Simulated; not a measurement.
Method: DFT PBE, scalar-relativistic, plane waves, PAW, and for the lanthanide a 4f-in-core norm-conserving potential. All cells share a 690 eV cutoff and Γ-centred k meshes spaced at most about 0.3 Å⁻¹ (about 0.25 or finer for metals, 2π included). No spin polarisation.

All energies are static (0 K, no zero-point motion).

Two relaxed structures of HoS₄:

A.

Space group P6/mmm (No. 191). a = 4.833 Å, b = 4.833 Å, c = 7.302 Å, α = 90.00°, β = 90.00°, γ = 120.00°
```tsv
atom	site	symmetry	x	y	z
Ho	1b	6/mmm	0.0000	0.0000	0.5000
S	2d	-6m2	0.3333	0.6667	0.5000
S	2e	6mm	0.0000	0.0000	0.8680
```

B.

Space group P6/mmm (No. 191). a = 5.431 Å, b = 5.431 Å, c = 5.311 Å, α = 90.00°, β = 90.00°, γ = 120.00°
| atom | site | symmetry | x | y | z |
| --- | --- | --- | --- | --- | --- |
| Ho | 1b | 6/mmm | 0.0000 | 0.0000 | 0.5000 |
| S | 3g | mmm | 0.5000 | 0.0000 | 0.5000 |
| S | 1a | 6/mmm | 0.0000 | 0.0000 | 0.0000 |

Problem. Which would you expect to be lower, and how large is the difference?

Solution. They are level within the accuracy (4 meV/atom apart, with B the lower in these runs). A has space group P6/mmm (No. 191), 29.5 Å³/atom and no gap on its mesh; B has space group P6/mmm (No. 191), 27.1 Å³/atom and no gap. A holds S–S pairs (shortest 1.93 Å); in B the shortest S–S distance is 2.72 Å. In A, Ho is surrounded by 8 S at 2.69–2.79 Å; S on a site of symmetry -6m2 has 3 S at 2.79 Å and 3 Ho at 2.79 Å; S on a site of symmetry 6mm has 1 S at 1.93 Å and 1 Ho at 2.69 Å. In B, Ho is surrounded by 8 S at 2.66–2.72 Å; around S on a site of symmetry mmm lie 4 S at 2.72 Å and 2 Ho at 2.72 Å; S on a site of symmetry 6/mmm has 2 Ho at 2.66 Å. Both come from invented guesses.

For metals, differences of a few meV/atom aren't resolved. In P6/mmm at 29.5 Å³/atom, P6/mmm at 27.1 Å³/atom an odd number of valence electrons (the lanthanide is held trivalent, its 4f shell in the core) allows no gap without spin; another valence of the lanthanide, a larger cell or a magnetic state could open one. Cells relaxed within their symmetry can be saddle points.

The lanthanide is trivalent by construction, without f bands, f moments or other valences.
